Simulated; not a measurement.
**YTl with and without relativity**

```xyz
2
Lattice="3.7991 0.0000 0.0000 0.0000 3.7991 0.0000 0.0000 0.0000 3.7991" Properties=species:S:1:pos:R:3 pbc="T T T"
Y     1.8995    1.8995    1.8995
Tl    0.0000    0.0000    0.0000
```

The cell comes from a relaxation on PAW files under the same functional, begun from a database entry that needn't be the ground state.

All-electron LAPW under PBE, with a Γ-centred 11×11×11 k mesh, Fermi–Dirac smearing of 0.05 eV, no spin polarisation. The basis error target is 0.5 meV/atom. The same cell is solved at each level of relativity (Schrödinger's equation, the scalar-relativistic one, Dirac's), and each level may then relax the cell.

The elements are taken as Tl hcp, Y hcp, each relaxed on PAW files under the same functional and computed by the same method as the compound; zero-point and thermal terms are left out. Formation energies keep the scalar-relativistic cells of compound and elements, so at the other levels neither side is at rest.

```json
{"level": "scalar-relativistic", "P at the cell (GPa)": "0.00", "gap (eV)": "0.00", "ΔE(formation) at the fixed cells (eV/atom)": "?", "relaxed V (Å³/atom)": "27.42"}
{"level": "non-relativistic", "P at the cell (GPa)": "3.64", "gap (eV)": "0.00", "ΔE(formation) at the fixed cells (eV/atom)": "-0.494", "relaxed V (Å³/atom)": "29.11"}
{"level": "with spin–orbit coupling", "P at the cell (GPa)": "-0.61", "gap (eV)": "0.00", "ΔE(formation) at the fixed cells (eV/atom)": "-0.437", "relaxed V (Å³/atom)": "27.13"}
```

**Question.** Give the missing entry: row "scalar-relativistic", column "ΔE(formation) at the fixed cells (eV/atom)".

**Answer.** -0.379.

**Question.** Does scalar relativity shrink or swell this crystal?

**Answer.** It shrinks it by 5.8 % in volume against the non-relativistic cell.

**Question.** How do the Löwdin populations move when relativity is switched off?

**Answer.** Y 4d 2.08 → 2.26, Tl 6s 1.38 → 1.14, Tl 6p 2.28 → 2.33 electrons an atom. The projections hold only the shells that the free atoms fill, so charge of other character is partly counted to these shells and partly left out.

Timing: 6 timed runs behind this (inputs of 2 atoms) needed 14 s to 4.6 min of wall time each (median 27 s), on one thread of Intel Xeon Platinum 8581C (Emerald Rapids). Launch command: `dft run input.yaml --threads 1 --pin off --max-ram 2048MiB --backend cpu --events-out ev --progress --plain --runs-dir out`. The hosts were shared with other jobs. The program was a development build.
